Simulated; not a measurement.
Method: DFT PBE, scalar-relativistic, plane waves, PAW. Settings: cutoff 420 eV, Γ-centred meshes spaced at most about 0.3 Å⁻¹, and about 0.25 Å⁻¹ or finer for metals (2π included), Gaussian smearing. Collinear spin in cells that started with moments and kept them past the coarse steps, no spin elsewhere.

Temperature and zero-point effects are left out.

Compare these two cells of AlNi₂, each relaxed at this level.

A. (no spin) Space group P-62m (No. 189), hexagonal, a = 4.507 Å, c = 4.002 Å. Around Al lie 9 Ni at 2.51–2.60 Å and 3 Al at 2.60 Å; Ni on a site of symmetry -62m is surrounded by 6 Ni at 2.49 Å and 6 Al at 2.60 Å; Ni on a site of symmetry m2m has 8 Ni at 2.49–2.61 Å and 4 Al at 2.51 Å.

B. (site moments Ni -0.1 (×2), -0.5 μB) Space group P-6m2 (No. 187), hexagonal, a = 2.669 Å, c = 11.657 Å. Al has 6 Ni at 2.46–2.48 Å and 6 Al at 2.67 Å; Ni on a site of symmetry 3m has 3 Al at 2.46 Å, 3 Ni at 2.50 Å and 6 Ni at 2.67 Å; Ni on a site of symmetry -6m2 is surrounded by 6 Al at 2.48 Å and 6 Ni at 2.67 Å; Ni on a second site of symmetry -6m2 is surrounded by 6 Ni at 2.50 Å and 6 Ni at 2.67 Å.

**Question.** Which placement of the atoms is lower in energy, and by how much?

**Answer.** A is lower, by 158 meV/atom. The two share one framework of sites and differ in which element sits where. A has Al and Ni ordered on hcp sites, space group P-62m (No. 189), 11.7 Å³/atom and no gap on its mesh; B has Al and Ni ordered on hcp sites, space group P-6m2 (No. 187), 12.0 Å³/atom and no gap. Counting all near atoms (those within 1.25 times the shortest distance at each site), A and B both have Al 12, Ni 12. Their magnetic states differ too. Both come from invented guesses.

The magnetic state reached may not be the lowest. Trial moments died out on the coarse mesh in P-62m; another magnetic start might hold. Cells relaxed within their symmetry can be saddle points.

Wall times with 6 atoms in the input, where recorded: PBE single point, 38 s; PBE cell relaxation (2 runs), 5.1 to 25 min each. They ran on one thread of Arm Neoverse V1. Launch command: `dft run input.yaml --threads 1 --pin off --max-ram 2560MiB --backend cpu --events-out ev --progress --plain --runs-dir out`. Each time covers all that its run computed. The hosts were shared with other jobs. The program was a development build.
